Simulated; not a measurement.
A trial cell of TmSb, before relaxation:

```
CELL_PARAMETERS angstrom
2.70605 1.56234 2.23850
-2.70605 1.56234 2.23850
0.00000 -3.12468 2.23850
ATOMIC_POSITIONS crystal
Tm 0.50000 0.50000 0.50000
Sb 0.00000 0.00000 0.00000
```

These are results of DFT PBE, scalar-relativistic, plane waves, PAW, and for the lanthanide a 4f-in-core norm-conserving potential, in the program, not measurements. Cutoff 690 eV, Gaussian smearing, Γ-centred meshes. Cell and atoms relax first on a coarse mesh and then on a finer one. In between, the cell is made exact in the group found at 0.06 Å. In metals the finer mesh still leaves noise of several meV/atom or more. The steps can't lower the symmetry of their start. No spin polarisation.

A guess keeps its type if space group and coordination stay and the shape of the cell changes little (axis ratios within about 15 %, angles within 6°); the volume may change.

Q: Will the relaxed cell still be of the starting type?

A: It doesn't keep its type. The symmetry goes from R-3m (No. 166) to Fm-3m (No. 225). The end has the rock salt type. The volume per atom grows by 0.9 %, from 28.4 to 28.6 Å³. The shortest distance goes from 3.32 Å (Tm–Sb) to 3.06 Å (Tm–Sb). Counting neighbours within 15 % of an atom's shortest distance, the start has Sb 8, Tm 8 and the end Sb 6, Tm 6. In detail, at the end around Tm lie 6 Sb at 3.06 Å; Sb has 6 Tm at 3.06 Å.

```
Tm Sb
1.0
     0.00000    3.05966    3.05966
     3.05966    0.00000    3.05966
     3.05966    3.05966    0.00000
Tm Sb
1 1
Direct
  0.50000 0.50000 0.50000
  0.00000 0.00000 0.00000
```

Energies over the elements count from the elements' standard structures at the same level, with no fitted energy shifts.

Q: At what energy does it end?

A: −1.09 eV/atom. It lies below the elements, which doesn't yet make it stable against other compounds or structures.

The last run used a 16×16×16 mesh for its 2-atom cell and Gaussian smearing of 0.10 eV. These runs have no spin–orbit coupling, which can matter for Sb. A structure relaxed within its symmetry needn't be a true minimum.

The lanthanide is trivalent by construction, without f bands, f moments or other valences. The reference runs of the other elements, and any phases without the lanthanide, used 420 eV, which shifts energies against them by under 10 meV/atom. The lanthanide's reference is the lowest of its hcp, dhcp and fcc cells.

Wall times with 2 atoms in the input, where recorded: PBE single point, 10 s; PBE cell relaxation (2 runs), 2.7 to 3.1 min each. They ran on one thread of Intel Xeon at 2.5 GHz (Skylake/Cascade Lake). Launch command: `dft run input.yaml --threads 1 --pin off --max-ram 2560MiB --backend cpu --events-out ev --progress --plain --runs-dir out`. The times give a sense of scale, and aren't a controlled comparison. The hosts were shared, so the times are rough. The program was a development build.
